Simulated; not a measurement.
Settings compared: KLuS2

The input file (plane waves):

```yaml
crystal:
  lattice:
    - [4.048679, 0.008622, 0.000751]
    - [-2.016872, 3.348785, 0.049806]
    - [-2.020464, 1.22036, 7.359854]
  atoms:
    - { symbol: Lu, position: [0.519655, 0.527833, 0.49215] }
    - { symbol: K, position: [0.990122, 0.003174, 0.004288] }
    - { symbol: S, position: [0.235447, 0.771111, 0.696862] }
    - { symbol: S, position: [0.784003, 0.236462, 0.302244] }
kpoints:
  mp_grid: { grid: [5, 6, 3], shift: [0.0, 0.0, 0.5] }
magnetization:
  spin_polarized: true
scf:
  occupations: { method: gaussian, width: 0.0152 }
hamiltonian:
  pseudopotentials: { kind: paw }
  xc: pbe
basis:
  ecutwfc: 420
output:
  forces: true
  stress: true
  eigenvalues: true
```

The command:

```bash
dft run input.yaml --threads 1 --pin off --max-ram 2560MiB --backend cpu --events-out ev --progress --plain --runs-dir out
```

Origin of the cell: a strained cell with displaced atoms, so it need not be a known compound.

Output of this run (shortened):

```
SCF iter   1: F=—  HF=-18082.015784 eV  Δρ=1.80e-2  dr2=1.21e0  dr2_m=0.00e0  M=0.000 μB ∫|m|=0.000 μB
SCF iter   2: F=—  HF=-18081.331336 eV  Δρ=1.22e-2  dr2=6.04e-1  dr2_m=5.78e-3  M=0.333 μB ∫|m|=0.334 μB
SCF iter   3: F=—  HF=-18081.775119 eV  Δρ=1.21e-2  dr2=5.43e-1  dr2_m=5.41e-3  M=0.000 μB ∫|m|=0.021 μB
SCF iter   4: F=—  HF=-18081.702332 eV  Δρ=8.33e-3  dr2=2.91e-1  dr2_m=0.00e0  M=0.000 μB ∫|m|=0.000 μB  defer=11
SCF iter   5: F=—  HF=-18081.667564 eV  Δρ=6.08e-3  dr2=1.62e-1  dr2_m=0.00e0  M=0.000 μB ∫|m|=0.000 μB  defer=45
[… 3 lines left out …]
SCF iter   9: F=—  HF=-18081.659811 eV  Δρ=1.28e-4  dr2=6.78e-5  dr2_m=0.00e0  M=0.000 μB ∫|m|=0.000 μB  defer=46
SCF iter  10: F=—  HF=-18081.659927 eV  Δρ=3.49e-5  dr2=6.42e-6  dr2_m=0.00e0  M=0.000 μB ∫|m|=0.000 μB  defer=46
SCF iter  11: F=—  HF=-18081.659938 eV  Δρ=1.15e-5  dr2=7.42e-7  dr2_m=0.00e0  M=0.000 μB ∫|m|=0.000 μB  defer=46
SCF iter  12: F=—  HF=-18081.659938 eV  Δρ=3.94e-6  dr2=1.12e-7  dr2_m=0.00e0  M=0.000 μB ∫|m|=0.000 μB  defer=46
SCF iter  13: F=-18081.659938 eV  HF=-18081.659938 eV  Δρ=9.96e-7  dr2=7.20e-9  dr2_m=0.00e0  M=0.000 μB ∫|m|=0.000 μB
SCF 1 converged in 13 iterations: F = -18081.659938 eV  dr2 = 7.20e-9
SCF converged after 13 iterations
Magnetization: 0.0000 μB (23.0000 up, 23.0000 down)
Absolute magnetization: 0.0000 μB (∫|ρ↑−ρ↓|)
Spin contamination: 0.0000 ħ² per cell (⟨S²⟩ above its minimum at these occupations)
Per-site moments (μB) at R_I (Å): [(0.0, 1.047707), (0.0, 1.272710), (0.0, 1.121195), (0.0, 1.047707)]
Free energy (F): -18081.659938 eV
Harris-Foulkes:  -18081.659938 eV  (|F-HF|=3.95e-9)
Internal energy: -18081.659938 eV  (E = F + TS)
E sigma→0 (E₀):  -18081.659938 eV
Fermi energy:    8.121003 eV
--- Per-component energies (eV) ---
  E_band       = -195.842870
  E_kinetic    = 888.871333
  E_local      = -9635.091916  (includes V_loc(G=0)·N_el)
  E_nonlocal   = 645.079021
  E_hartree    = 4095.861077
  E_xc         = -550.386629
  E_vxc        = -601.715797  (∫ρ·V_xc dr)
  E_paw        = -9356.077187  (= ΣΔE_a)
  E_vpaw       = 315.291755  (= ΣTr[D̂ρ^β])
  E_aug_tail   = 0.000035  (compensation charges beyond the density's cutoff)
  E_ewald      = -4169.915672
  E_smearing   = -0.000000  (= −TS)
  Σ components = -18081.659938   (vs F -18081.659938, Δ=0.00e0)
--- Forces (eV/Å), atoms counted from 1 ---
  atom   1  Lu    -0.033122    -0.570391     0.872323
  atom   2  K      0.098190     0.014501    -0.246842
  atom   3  S      0.087196    -0.057224    -0.124022
  atom   4  S     -0.152260     0.613121    -0.501463
  max |Σ_I F_I| component: 7.30e-6 eV/Å
--- Stress (GPa, compression-positive) ---
       -1.195605      -0.101194       0.290335
       -0.101195       3.583115      -2.357383
        0.290335      -2.357384       0.983623
  P = ⅓ Tr σ = 1.1237 GPa (11.237 kbar)
```

The same input was run again with these changes:

1. `scf.occupations.width` 0.0152 → default; `scf.occupations.method` gaussian → tetrahedron_uncorrected; `crystal.symmetry` default → { detect: false }
2. `basis.ecutwfc` 420 → "33.1 Ry"; `scf.occupations.width` 0.0152 → default; `scf.occupations.method` gaussian → tetrahedron; `scf.initial_density.chi_scale` default → 0.0
3. `scf.mixing.algorithm` default → msr1; `scf.mixing.beta` default → 0.2; `scf.mixing.ndim` default → 4; `kpoints.mp_grid.grid` [5, 6, 3] → [2, 3, 2]
4. `scf.max_iter` default → "yes please"

```tsv
run	end	SCF iterations	P (GPa)	max force component (eV/Å)	moment (μB)	ΔE(σ→0) (meV/atom)
base	converged	13	1.12	0.872	0.00	0
1	converged	12	1.12	0.872	0.00	0.00
2	converged	12	1.12	0.872	0.00	-0.25
3	converged	14	1.55	0.884	0.00	45.00
4	input refused	0	–	–	–	–
```

Energies are compared only where functional, datasets, charge and starting cell are the same.

Not properties of the system: run 3 (too coarse or loose: `kpoints.mp_grid.grid` = [2, 3, 2]).

Caveats of the base run: no spin-orbit coupling, though heavy elements are present; spin is on but no moment was typed.

Run 2: forces and stress under tetrahedra may miss the slope of the energy.

The base run ran for 13 s on 1 thread of Intel(R) Xeon(R) 6975P-C (Granite Rapids), with other jobs on the host, peak memory 0.52 GiB, from the program's own first density.
